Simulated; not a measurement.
# 4 guesses for Ti3H2 and where they end

Method: DFT PBE, scalar-relativistic, plane waves, PAW. All cells share a 420 eV cutoff and Γ-centred k meshes spaced about 0.3 Å⁻¹ or finer (0.25 for metals, 2π included). No spin polarisation in the final relaxations.

Each guess was relaxed in cell and atoms at zero pressure, within the symmetry of its start. These are static total energies at zero pressure. Coordination counts H atoms around Ti (those within 1.25 times the shortest such distance or 1.15 times the sum of covalent radii, 1.27 where that leaves under three; the shortest distance is added where it exceeds 1.18 times the sum of covalent radii; a slash parts the counts of unlike sites).

```csv
guess,made from,start group,V start (Å³/atom),end group,V end (Å³/atom),coordination at the end,gap on mesh (eV),E over the lowest end (meV/atom)
1,a cell proposed by chemical analogy,P6_3/mcm,11.1,?,?,?,?,?
2,a cell proposed by chemical analogy,R-3m,11.1,R-3m (anti-tetradymite),10.9,Ti 3/6,0,28
3,a cell proposed by chemical analogy,I4/mmm,11.1,I4/mmm,11.5,Ti 4/8 from 3.6 Å,0,27
4,a cell proposed by chemical analogy,P-3m1,11.1,P-3m1,11.6,Ti 1/6,0,0
```

Guess 1 as it starts:

```cif
data_structure
_symmetry_space_group_name_H-M 'P 1'
_symmetry_Int_Tables_number 1
_cell_length_a 5.1400
_cell_length_b 5.1400
_cell_length_c 4.8500
_cell_angle_alpha 90.000
_cell_angle_beta 90.000
_cell_angle_gamma 120.000
_cell_volume 110.97
loop_
_atom_site_label
_atom_site_type_symbol
_atom_site_fract_x
_atom_site_fract_y
_atom_site_fract_z
_atom_site_occupancy
Ti1 Ti 0.00000 0.66670 0.75000 1
Ti2 Ti 0.33330 0.00000 0.25000 1
Ti3 Ti 0.66670 0.66670 0.25000 1
Ti4 Ti 0.00000 0.33330 0.25000 1
Ti5 Ti 0.33330 0.33330 0.75000 1
Ti6 Ti 0.66670 0.00000 0.75000 1
H1 H 0.66667 0.33333 0.50000 1
H2 H 0.33333 0.66667 0.50000 1
H3 H 0.33333 0.66667 0.00000 1
H4 H 0.66667 0.33333 0.00000 1
```

**Question.** Predict the end of this guess and its energy over the lowest end.

**Answer.** It ends in space group P6_3/mcm (No. 193), with a = 5.151 Å, c = 4.774 Å, 11.0 Å³/atom and no gap. It lies 51 meV/atom over the lowest end, above guess 2 and so the highest of the set. Counting H atoms around Ti, this end has Ti 4 and the lowest (guess 4) has Ti 1/6.

```cif
data_structure
_symmetry_space_group_name_H-M 'P 1'
_symmetry_Int_Tables_number 1
_cell_length_a 5.1511
_cell_length_b 5.1511
_cell_length_c 4.7738
_cell_angle_alpha 90.000
_cell_angle_beta 90.000
_cell_angle_gamma 120.000
_cell_volume 109.70
loop_
_atom_site_label
_atom_site_type_symbol
_atom_site_fract_x
_atom_site_fract_y
_atom_site_fract_z
_atom_site_occupancy
Ti1 Ti 0.00000 0.67565 0.75000 1
Ti2 Ti 0.32435 0.00000 0.25000 1
Ti3 Ti 0.67565 0.67565 0.25000 1
Ti4 Ti 0.00000 0.32435 0.25000 1
Ti5 Ti 0.32435 0.32435 0.75000 1
Ti6 Ti 0.67565 0.00000 0.75000 1
H1 H 0.66667 0.33333 0.50000 1
H2 H 0.33333 0.66667 0.50000 1
H3 H 0.33333 0.66667 0.00000 1
H4 H 0.66667 0.33333 0.00000 1
```

Energies over the elements count from the elements' standard structures at the same level (H₂ as a molecule), with no fitted energy shifts.

**Question.** Is the lowest end bound against the elements?

**Answer.** Yes: its formation energy is −0.25 eV/atom. It lies below the elements, which doesn't yet make it stable against other compounds or structures.

The k mesh leaves some 4 meV/atom of noise in the energy of each metallic cell. With hydrogen, zero-point motion can shift formation energies by some tens of meV/atom. With atoms moved at random, R-3m (by 19 meV/atom) fell into a lower structure; I4/mmm came back. The P-3m1 cell has imaginary phonons, to 29i cm⁻¹ on its k mesh, which in a cell without a gap can be an artefact. Without a clear test, and held by symmetry: P6_3/mcm. A lower structure may well exist outside this small set. Some candidate types were left out of the draw beforehand, so a known form may be missing.

Run times: 8 of the runs behind this (PBE cell relaxation; inputs of 5 to 10 atoms) took 4.6 to 35 s of wall time each (median 11 s), on one thread of Intel Xeon 6975P-C (Granite Rapids). Launch command: `dft run input.yaml --threads 1 --pin off --max-ram 2560MiB --backend cpu --events-out ev --progress --plain --runs-dir out`. The hosts were shared, so the times are rough. The program was a development build.
